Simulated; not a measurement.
## Calculated with an electronic-structure code: EuP, relaxation

The command:

```bash
dft run input.yaml --threads 2 --pin off --max-ram 4096MiB --backend cpu --events-out ev --progress --plain --runs-dir out
```

Input:

```yaml
crystal:
  lattice:
    - [2.88236422, 2.88236422, 0.0]
    - [-2.88236422, 2.88236422, 0.0]
    - [0.0, 0.0, 5.76472844]
  symmetry: { detect: false, time_reversal: true }
  atoms:
    - { symbol: Eu, position: [0.0, 0.0, 0.0], spin: 6.0 }
    - { symbol: Eu, position: [0.5, 0.5, 0.5], spin: 6.0 }
    - { symbol: P, position: [0.0, 0.0, 0.5] }
    - { symbol: P, position: [0.5, 0.5, 0.0] }
kpoints:
  mp_grid: { grid: [6, 6, 4], shift: [0, 0, 0] }
magnetization:
  spin_polarized: true
scf:
  occupations: { method: gaussian, width: 0.0449 }
  lower_state_search: "off"
hamiltonian:
  pseudopotentials: { kind: paw }
  xc: pbe
  hubbard:
    projectors: all-electron-ortho-atomic
    sites: [{ species: Eu, l: f, u_eff: 4.08 }]
basis:
  ecutwfc: 420
  fft_grid_basis: typed
relax:
  max_steps: 80
  cell: { p_target: 0.0 }
output:
  forces: true
  stress: true
  eigenvalues: true
  bader: true
  populations: true
  elf: true
  write_potential: true
  volumetric_format: npy
  dos:
    e_range: [-12, 8]
    de: 0.05
    projected: { site_lists: { Eu: [Eu], P: [P] } }
checkpoint:
  read: saved_state
```

Origin of the cell: a known structure type with other elements, at an estimated volume, so it need not be a known compound.

The saved state is a converged single point of the same cell, with its larger moments on Eu1 up, Eu2 up.

The program first moved the atoms by about 0.01 Å at random, to leave a saddle point that the symmetry would hold.

Steps («new basis» is an SCF on plane waves selected anew at the same cell):

```json
{"step": "1", "ΔF (meV/atom)": "0.0", "max force component (eV/Å)": "0.112", "P (GPa)": "6.04", "volume (Å³)": "95.79", "SCF iterations": "9", "step was": "accepted"}
{"step": "2", "ΔF (meV/atom)": "-33.2", "max force component (eV/Å)": "0.052", "P (GPa)": "-2.11", "volume (Å³)": "110.86", "SCF iterations": "14", "step was": "accepted"}
{"step": "3", "ΔF (meV/atom)": "-42.1", "max force component (eV/Å)": "0.034", "P (GPa)": "-0.37", "volume (Å³)": "106.55", "SCF iterations": "13", "step was": "accepted"}
{"step": "4", "ΔF (meV/atom)": "-42.5", "max force component (eV/Å)": "0.001", "P (GPa)": "-0.02", "volume (Å³)": "105.79", "SCF iterations": "9", "step was": "accepted"}
{"step": "5", "ΔF (meV/atom)": "-43.4", "max force component (eV/Å)": "0.001", "P (GPa)": "-0.01", "volume (Å³)": "105.79", "SCF iterations": "10", "step was": "new basis"}
```

Step 1, with forces in eV/Å:

```xyz
4
Lattice="2.882 2.882 0.000 -2.882 2.882 0.000 0.000 0.000 5.765" Properties=species:S:1:pos:R:3:forces:R:3 pbc="T T T" step=1
Eu    0.001   -0.010   -0.002    0.003    0.112    0.048
Eu    0.002    2.891    2.887   -0.035   -0.024    0.001
P    -0.004    0.008    2.886    0.032    0.003   -0.028
P     0.001    2.889    0.007    0.000   -0.091   -0.021
```

Step 2, with forces in eV/Å:

```xyz
4
Lattice="3.026 3.026 0.000 -3.026 3.026 0.000 0.000 0.000 6.053" Properties=species:S:1:pos:R:3:forces:R:3 pbc="T T T" step=2
Eu    0.002    0.015    0.011   -0.006   -0.052   -0.043
Eu   -0.004    3.022    3.024    0.014    0.030    0.030
P    -0.001    0.000    3.032   -0.008   -0.011    0.006
P     0.002    3.030   -0.001    0.000    0.033    0.007
```

Step 3, with forces in eV/Å:

```xyz
4
Lattice="2.986 2.986 0.000 -2.986 2.986 0.000 0.000 0.000 5.977" Properties=species:S:1:pos:R:3:forces:R:3 pbc="T T T" step=3
Eu   -0.001    0.001   -0.003    0.003   -0.002    0.031
Eu    0.001    2.993    2.998   -0.001   -0.003   -0.034
P     0.001    0.008    2.985   -0.001   -0.003    0.013
P    -0.001    2.984    0.010   -0.001    0.008   -0.010
```

Step 5, with forces in eV/Å:

```xyz
4
Lattice="2.978 2.978 0.000 -2.978 2.978 0.000 0.000 0.000 5.964" Properties=species:S:1:pos:R:3:forces:R:3 pbc="T T T" step=5
Eu    0.000    0.003    0.003    0.000    0.000    0.000
Eu    0.000    2.983    2.985    0.000    0.000    0.000
P     0.000    0.005    2.985    0.000   -0.001    0.000
P     0.000    2.981    0.004    0.000    0.001    0.000
```

```
Free energy lowered by                                  : 43.4 meV/atom
Volume change                                           : 10.44 %
Final pressure                                          : -0.01 GPa
Relaxation steps listed                                 : 5
Site moments at the end (small spheres, which read low) : Eu1 +6.6, Eu2 +6.6 μB
Total moment                                            : 12.97 μB
```

Caveats: no spin-orbit coupling, though heavy elements are present; the displaced walk ended near the symmetry of the start; the magnetic state was chosen at the start cell and may not be the lowest after relaxing; the program displaced the start to leave a saddle point.

The run took 6.5 min on 2 threads of Arm Neoverse V1 (shared host), peak memory 0.8 GiB, from a saved density.
